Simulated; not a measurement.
# CaNi2As2: band edges up the ladder, part 3 of 3

Aim: the gap, band edges and levels at named points of CaNi2As2.

DFT PBE, scalar-relativistic, plane waves, PAW. Earlier steps stand in the parts before.

**5. Levels with PBE**

Input file input.yaml:

```yaml
crystal:
  lattice:
    - [-2.0477004843, 2.0477004843, 5.0057863041]
    - [2.0477004843, -2.0477004843, 5.0057863041]
    - [2.0477004843, 2.0477004843, -5.0057863041]
  atoms:
    - { symbol: Ca, position: [0.0, 0.0, 0.0] }
    - { symbol: Ni, position: [0.75, 0.25, 0.5] }
    - { symbol: Ni, position: [0.25, 0.75, 0.5] }
    - { symbol: As, position: [0.3682043084, 0.3682043084, 0.0] }
    - { symbol: As, position: [0.6317956916, 0.6317956916, 0.0] }
basis:
  ecutwfc: 420
kpoints:
  mp_grid: { grid: [12, 12, 12] }
  band_path:
    path:
      - [0.0, 0.0, 0.0]
      - [0.0, 0.0, 0.5]
      - [0.25, 0.25, 0.25]
      - [0.0, 0.5, 0.0]
      - [0.5, 0.5, -0.5]
      - [0.2918338913, 0.7081661087, -0.2918338913]
      - [-0.2918338913, 0.2918338913, 0.2918338913]
      - [-0.0836677825, 0.0836677825, 0.5]
      - [0.5, 0.5, -0.0836677825]
      - [0.33333333, -0.5, -0.41666667]
    npoints: 1
hamiltonian:
  xc: pbe
scf:
  occupations: { method: gaussian, width: 0.1 }
  n_extra_bands: 5
output:
  forces: true
  stress: true
  eigenvalues: true
```

Command:

```console
$ dft run input.yaml --threads 2 --pin off --max-ram 5120MiB --backend cpu --events-out ev --progress --plain --runs-dir out
```

The log of the run:

```text
Warning: RAYON_NUM_THREADS=2 ignored (pool sized by the plan → 2); use --threads N
scf.n_extra_bands = 5 over 38 filled bands (N_el = 76.0): the run solves 43 bands
Engine: dft, x86_64-unknown-linux-gnu
Pseudopotentials: kind: paw
Pseudopotential: Ca, paw, valence charge 10, recommended cutoff 420 eV (normal), Ca.paw
Pseudopotential: Ni, paw, valence charge 18, recommended cutoff 420 eV (normal), Ni.paw
Pseudopotential: As, paw, valence charge 15, recommended cutoff 420 eV (normal), As.paw
Functional definition: PBE
  parameter kappa = 0.804
  parameter beta = 0.06672455060314922
  exchange = pbe_x(kappa = kappa, mu = beta*pi^2/3)
  correlation = pbe_c(beta = beta)
Crystal: 5 atoms, lattice volume = 83.959 Å³
Basis set: ecut = 420 eV, 1669 PW (Γ), exchange–correlation on 80×80×80 points (8 copies of the dense FFT grid, shifted against one another)
Bands: 43, of which v1, the nominal top of the filled ones, is band 38 counted from 1 (37 counted from 0)
Symmetry: 16 space group operations
Space group: I4/mmm (ITA 139), of the structure as read, at distance tolerance 4.4e-5 Å
k-points: 163 of 1728
Non-local potential: Ca, projectors of the file, l = 0: 3, l = 1: 2, l = 2: 2
Non-local potential: Ni, projectors of the file, l = 0: 3, l = 1: 2, l = 2: 3, l = 3: 1
Non-local potential: As, projectors of the file, l = 0: 2, l = 1: 2, l = 2: 3, l = 3: 1
PAW form: soft (Blöchl's): semilocal exchange-correlation on the pseudo side does not see the compensation charge
PAW one-centre angular grid: Ca, 110 points (default); XC on 64 Gauss nodes
PAW one-centre angular grid: Ni, 590 points (default); XC on 64 Gauss nodes
PAW one-centre angular grid: As, 590 points (default); XC on 64 Gauss nodes
Initial density: superposition of atomic densities (neutral atoms: chi_scale 0, normalization atom), corrected by the library's trained network
Initial wavefunctions: pseudopotential atomic-orbital guess
Functional: x = pbe(κ = 0.804, μ = 0.2195149727645171), c = pbe(β = 0.06672455060314922)
SCF iter   1: F=—  HF=-23211.916301 eV  |F-HF|=—  |Δ(HF+E_count)|=         —  Δρ=4.19e-3  dr2=1.39e-2  ethr=1.77e-3  ⟨swp⟩=6.8  Hψ=26706  notcnv=0
preconditioner: auto → Kerker (q_TF=auto, 2.683 Å⁻¹)  [metal: Δε(μ)=0.014 eV  Ē_g=9.095 eV  σ=0.100 eV  W_gap=0.08  n_scr=32 (ndim 8)  ℏωp=25.0 eV  f_vac=0.000  D(μ)=2.45/eV (n_scr^D=14)]
SCF iter   2: F=—  HF=-23211.915835 eV  |F-HF|=—  |Δ(HF+E_count)|=   4.66e-4  Δρ=1.31e-3  dr2=1.35e-3  ethr=1.82e-5  ⟨swp⟩=2.0  Hψ=11330  notcnv=0  defer=3
SCF iter   3: F=—  HF=-23211.915692 eV  |F-HF|=—  |Δ(HF+E_count)|=   1.44e-4  Δρ=6.86e-4  dr2=6.56e-4  ethr=1.78e-6  ⟨swp⟩=2.0  Hψ=9689  notcnv=0  defer=3
SCF iter   4: F=—  HF=-23211.915640 eV  |F-HF|=—  |Δ(HF+E_count)|=   5.16e-5  Δρ=2.06e-4  dr2=6.64e-5  ethr=8.63e-7  ⟨swp⟩=2.0  Hψ=8399  notcnv=0  defer=3
SCF iter   5: F=—  HF=-23211.915635 eV  |F-HF|=—  |Δ(HF+E_count)|=   4.64e-6  Δρ=7.75e-5  dr2=3.80e-6  ethr=8.73e-8  ⟨swp⟩=2.0  Hψ=9314  notcnv=0  defer=3
SCF iter   6: F=—  HF=-23211.915635 eV  |F-HF|=—  |Δ(HF+E_count)|=   1.90e-7  Δρ=2.55e-5  dr2=5.31e-7  ethr=5.00e-9  ⟨swp⟩=2.0  Hψ=10590  notcnv=0  defer=3
SCF iter   7: F=-23211.915635 eV  HF=-23211.915635 eV  |F-HF|=2.44e-8  |Δ(HF+E_count)|=   5.97e-8  Δρ=1.00e-5  dr2=7.03e-8  ethr=1.32e-10  ⟨swp⟩=7.2  Hψ=31245  notcnv=0
SCF 1 converged in 7 iterations: F = -23211.915635 eV  dr2 = 7.03e-8
NSCF: frozen V_eff on 10 k-points
SCF converged after 7 iterations
Free energy (F): -23211.915635 eV
Harris-Foulkes:  -23211.915635 eV  (|F-HF|=2.44e-8)
Internal energy: -23211.903327 eV  (E = F + TS)
E sigma→0 (E₀):  -23211.909481 eV
Entropy (-TS):   -0.012308 eV (-2.462 meV/atom)
Fermi energy:    13.199538 eV
--- Per-component energies (eV) ---
  E_band       = -1224.096016
  E_kinetic    = 1056.792862
  E_local      = -13210.833213  (includes V_loc(G=0)·N_el)
  E_nonlocal   = 6.346074
  E_hartree    = 6074.156492
  E_xc         = -466.775226
  E_vxc        = -550.683151  (∫ρ·V_xc dr)
  E_paw        = -7800.908027  (= ΣΔE_a)
  E_vpaw       = -674.010235  (= ΣTr[D̂ρ^β])
  E_aug_tail   = 0.000929  (compensation charges beyond the density's cutoff)
  E_ewald      = -8870.683218
  E_smearing   = -0.012308  (= −TS)
  E_closure    = 0.000000  (closes the sum)
  Σ components = -23211.915635   (vs F -23211.915635, Δ=0.00e0)
--- Forces (eV/Å), atoms counted from 1 ---
  atom   1  Ca    -0.00000000     0.00000000     0.00000000
  atom   2  Ni     0.00000000     0.00000000     0.00000000
  atom   3  Ni    -0.00000000     0.00000000    -0.00000000
  atom   4  As     0.00000000     0.00000000     0.00035425
  atom   5  As    -0.00000000    -0.00000000    -0.00035425
  max |Σ_I F_I| component: 6.51e-18 eV/Å
--- Stress (GPa, compression-positive) ---
        0.005498      -0.000000       0.000000
       -0.000000       0.005498      -0.000000
        0.000000      -0.000000       0.001160
  P = ⅓ Tr σ = 0.0041 GPa (0.041 kbar)
--- Band table (eV; the first three rows and the last of 163) ---
  k-point 0: bands = ["-89.9085", "-89.9058", "-50.3493", "-50.3455", "-50.3316", "-50.3316", "-50.3120", "-50.3120", "-27.7593", "-22.8018", "-22.7655", "-22.7655", "-22.7477", "-22.7477", "-22.7420", "-22.6934", "-22.6927", "-22.6847", "-22.6808", "-8.7971", "-8.7971", "-8.7828", "-0.1584", "2.8451", "6.9237", "9.3410", "9.3410", "10.0201", "10.0534", "10.0534", "10.4419", "11.5490", "11.5881", "11.8361", "11.9663", "11.9663", "12.3868", "13.8664", "14.0052", "14.0052", "15.5927", "16.2410", "16.4264"]
  k-point 1: bands = ["-89.9084", "-89.9059", "-50.3492", "-50.3457", "-50.3317", "-50.3302", "-50.3134", "-50.3118", "-27.7589", "-22.8018", "-22.7657", "-22.7655", "-22.7478", "-22.7476", "-22.7419", "-22.6934", "-22.6925", "-22.6847", "-22.6809", "-8.8023", "-8.8005", "-8.7818", "-0.0761", "2.8291", "6.9920", "9.1469", "9.3335", "9.7997", "10.0620", "10.0912", "10.4881", "11.5245", "11.5830", "11.7807", "11.8254", "11.9105", "12.5001", "13.2438", "13.6550", "14.8245", "16.0228", "16.2096", "16.9025"]
  k-point 2: bands = ["-89.9081", "-89.9061", "-50.3488", "-50.3460", "-50.3321", "-50.3262", "-50.3174", "-50.3115", "-27.7578", "-22.8018", "-22.7662", "-22.7656", "-22.7480", "-22.7473", "-22.7418", "-22.6932", "-22.6921", "-22.6846", "-22.6811", "-8.8154", "-8.8100", "-8.7790", "0.1511", "2.7897", "7.1360", "8.7661", "9.1960", "9.3112", "10.1507", "10.2047", "10.5842", "11.4825", "11.5330", "11.6494", "11.6624", "11.7746", "12.5947", "12.7464", "13.2236", "15.8440", "16.2637", "16.3782", "17.4815"]
  k-point 162: bands = ["-89.9085", "-89.9058", "-50.3493", "-50.3455", "-50.3316", "-50.3316", "-50.3120", "-50.3120", "-27.7592", "-22.8025", "-22.7672", "-22.7672", "-22.7459", "-22.7459", "-22.7412", "-22.6947", "-22.6914", "-22.6829", "-22.6827", "-8.7973", "-8.7973", "-8.7932", "0.9023", "1.0763", "8.0443", "9.5569", "9.5569", "9.6287", "9.6287", "10.2316", "10.4605", "11.1431", "11.8392", "12.0095", "12.0095", "12.3867", "13.2604", "13.7860", "14.1608", "15.0520", "15.3003", "15.3003", "16.7733"]
```

Wall time 15 s (2 threads of Intel Xeon Platinum 8488C (Sapphire Rapids), shared host); peak memory 0.73 GiB.

Levels at named points, in eV from the top of the last band filled by count:

| point | band 36 | band 37 | band 38 | band 39 | band 40 | band 41 |
| --- | --- | --- | --- | --- | --- | --- |
| Γ | -2.32 | -1.90 | -0.42 | -0.28 | -0.28 | 1.30 |
| X | -2.61 | -2.32 | -1.79 | -1.69 | -0.60 | 2.29 |
| P | -2.54 | -2.54 | -1.72 | -1.72 | -0.77 | 3.27 |
| N | -2.40 | -1.30 | -0.67 | -0.06 | -0.02 | 1.42 |
| M | -1.90 | -1.03 | -0.50 | -0.13 | 0.76 | 1.01 |
| S | -1.79 | -1.46 | -1.38 | 0.30 | 1.29 | 1.33 |
| S_0 | -1.79 | -1.46 | -1.38 | 0.30 | 1.29 | 1.33 |
| R | -2.52 | -2.01 | -1.79 | -1.69 | -0.49 | 2.42 |
| G | -2.52 | -2.01 | -1.79 | -1.69 | -0.49 | 2.42 |
| top* | -1.83 | -1.47 | 0.00 | 0.14 | 0.63 | 0.91 |

* Points where the relaxation's level has its edges, typed into the path; another level's edges can lie beside them.

**6. All levels side by side**

```csv
level,k mesh,gap (eV),least direct gap (eV),top at,bottom at,CPU time (s)
PBE,12×12×12,0.00,0.00,"(0.33, -0.50, -0.42)",P,27
```

Gaps are by band count over the mesh and the named points; a gap of 0 means that the bands overlap or touch.

**7. Outcome**

The summary covers parts 1 to 3. Changes of volume or cell count from the first structure of part 1.

| quantity | value |
| --- | --- |
| relaxed cell (conventional) | a = 4.095 Å, b = 4.095 Å, c = 10.012 Å, α = 90.00°, β = 90.00°, γ = 90.00° |
| space group (0.01 Å) | I4/mmm (No. 139) |
| volume | 16.79 Å³/atom |
| formation energy (elements from runs with the same settings, not shown) | -0.67 eV/atom |
| gap, PBE | 0.00 eV |

What this shows: Relaxation raised the volume by 2.6 %. At PBE the bands touch or overlap. Spin polarisation is off in the runs that give these values; a magnetic solution could lie lower.
